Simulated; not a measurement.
A crystal relaxed with r2SCAN in a PAW code has space group Pmn2_1 (No. 31) and a = 4.164 Å, b = 7.207 Å, c = 6.846 Å.

```tsv
atom	site	x	y	z
As	2a	0.0000	0.9253	0.9962
Sb	2a	0.5000	0.4133	0.0043
Xx	2a	0.0000	0.9280	0.3617
Xx	2a	0.5000	0.3990	0.3878
```

The r2SCAN gap is direct at Γ: 0.14 eV. HSE06 gives a direct gap of 0.52 eV at Γ. With PBE the gap is 0.01 eV and direct, at Y–Γ (0.90 of the way from Y). (This is within a few times the smearing of 0.02 eV, so the filling near the edges can be smeared.) Meshes: r2SCAN 6×4×4, HSE06 4×2×2, PBE 6×4×4.

**Question.** Which element is Xx?
A. Tl
B. Al
C. Ga
D. In

**Answer.** C. Xx is Ga: Ga2SbAs as one 8-atom ordering (Pmn2_1) on the wurtzite lattice. As has 4 Ga at 2.45–2.51 Å; Sb has 4 Ga at 2.61–2.65 Å; Ga has 3 As at 2.50–2.51 Å and 1 Sb at 2.65 Å; Ga has 1 As at 2.45 Å and 3 Sb at 2.61–2.63 Å.

No spin polarisation and no zero-point or thermal motion; the cell was built from a prototype and may be hypothetical.

Spin-orbit coupling is left out, which matters wherever the heavy atoms make up the band edges.

Gaps or overlaps of about a tenth of an eV are at the limit of these meshes: between the points read a gap can be smaller or closed.

The meshes of the hybrids are coarse, so their gaps aren't converged to the digits shown.

Run times: 5 timed runs behind this (inputs of 8 atoms) needed 42 s to 2.9 min of wall time each (median 97 s), on 2 threads of AMD EPYC 7R13 (Zen 3), plus one NVIDIA H100 GPU for one of the runs. Among them: r2SCAN single point, 42 s on 2 threads; r2SCAN relaxation, 2.9 min on 2 threads. Each time covers all that its run computed. The hosts were shared with other jobs. The program was a development build.
